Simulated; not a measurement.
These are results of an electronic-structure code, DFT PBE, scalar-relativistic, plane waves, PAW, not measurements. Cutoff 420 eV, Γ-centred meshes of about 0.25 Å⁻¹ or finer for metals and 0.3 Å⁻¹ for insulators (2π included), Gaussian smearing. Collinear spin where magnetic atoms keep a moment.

All energies are static (0 K, no zero-point motion).

Compare these two cells of VCrO4, each relaxed at this level.

A. (ferromagnetic moments up to 1.8 μB)

```yaml
crystal:
  lattice:
    - [4.13116, 0.00000, 0.00000]
    - [0.00000, 4.13116, 0.00000]
    - [0.00000, 0.00000, 4.13116]
  atoms:
    - { symbol: V, position: [0.00000, 0.00000, 0.00000] }
    - { symbol: Cr, position: [0.50000, 0.50000, 0.50000] }
    - { symbol: O, position: [0.75411, 0.75411, 0.75411] }
    - { symbol: O, position: [0.24589, 0.24589, 0.75411] }
    - { symbol: O, position: [0.24589, 0.75411, 0.24589] }
    - { symbol: O, position: [0.75411, 0.24589, 0.24589] }
```

B. (ferromagnetic moments up to 2.0 μB)

```yaml
crystal:
  lattice:
    - [5.84561, 0.00000, 0.00000]
    - [-2.92280, 5.06245, 0.00000]
    - [0.00000, 0.00000, 5.90800]
  atoms:
    - { symbol: V, position: [0.00000, 0.00000, 0.64682] }
    - { symbol: Cr, position: [0.00000, 0.00000, 0.25651] }
    - { symbol: O, position: [0.75765, 0.00000, 0.47457] }
    - { symbol: O, position: [0.00000, 0.75765, 0.47457] }
    - { symbol: O, position: [0.24235, 0.24235, 0.47457] }
    - { symbol: O, position: [0.00000, 0.00000, 0.94913] }
```

Problem. Which would you expect to be lower, and how large is the difference?

Solution. A is lower, by 0.33 eV/atom. A has space group P-43m (No. 215), 11.8 Å³/atom and no gap on its mesh; B has space group P31m (No. 157), 29.1 Å³/atom and a gap of 0.69 eV. Counting O atoms around Cr and V (those within 1.25 times the shortest such distance or 1.15 times the sum of covalent radii), A and B both have V 4, Cr 4. Both come from trial cells of a structure search, whose lowest cell (Cmm2, 10.0 Å³/atom) lies 209 meV/atom below the lower of the two. The part of the Crystallography Open Database at hand lists VCrO4 in space groups No. 12, 63; no cell shown has one of them.

No dispersion correction is applied, so the spacing and binding between layers, chains or molecules are poorly described (P31m), and this can change margins and order among such cells. Kohn–Sham gaps at this level usually fall short of measured ones. No Hubbard U is applied to the open shell of Cr and V. Another magnetic order may lie lower. In such compounds a missing gap is often an artefact of a semilocal functional without U, since the open shell pins the Fermi level. Cells relaxed within their symmetry can be saddle points. Some structure types and database cells were kept out of the candidates from the start, so a known form may be missing.

Cost: 3 of the runs behind this (PBE cell relaxation; inputs of 6 atoms) took 78 to 90 s of wall time each, on 1 to 4 threads of Arm Neoverse V2. Launch command of the longest: `dft run input.yaml --threads 1 --pin off --max-ram 2560MiB --backend cpu --events-out ev --progress --plain --runs-dir out`. The hosts were shared, so the times are rough. The program was a development build.
